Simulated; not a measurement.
What DFT gives for SrZrO3

```
CELL_PARAMETERS angstrom
3.88653 0.00000 0.00000
0.00000 3.88653 0.00000
0.00000 0.00000 3.88653
ATOMIC_POSITIONS crystal
Sr 0.50000 0.50000 0.50000
Zr 0.00000 0.00000 0.00000
O 0.50000 0.00000 0.00000
O 0.00000 0.50000 0.00000
O 0.00000 0.00000 0.50000
```

The numbers come from plane-wave PAW DFT: PBE, no spin polarisation, 420 eV, 7×7×7 Γ-centred k points, fermi-dirac occupations (width 0.0444 eV). Nothing was relaxed.

Question: What do density and ELF say about some of the short contacts?

Answer: Zr–O at 1.94 Å: least valence density 0.94 e/Å³ and ELF 0.25 there. Sr–O at 2.75 Å: least valence density 0.15 e/Å³ and ELF 0.07 there, a closed-shell (ionic or weak) contact. These are pseudo-fields; inside the PAW spheres they differ from the all-electron ones.

Question: What does the stress say?

Answer: The pressure is 51.3 GPa (compression positive), so with the atoms held at these fractions the cell would first expand.

Question: Which orbitals make up the band edges?

Answer: Within 0.7 eV of the edges, the states project mainly on O p (93 %) below the gap and on Zr d (85 %) above it.

Question: What is the band gap?

Answer: The gap is 3.54 eV, direct at the points sampled. A semilocal functional usually gives too small a gap.

Origin: a known structure type with other elements, at an estimated volume, so it need not be a known compound. Caveats: atoms or cell far from equilibrium.

Timing: the run behind this (5 atoms in its input) needed 37 s of wall time on one thread (processor not recorded). The program was a development build.
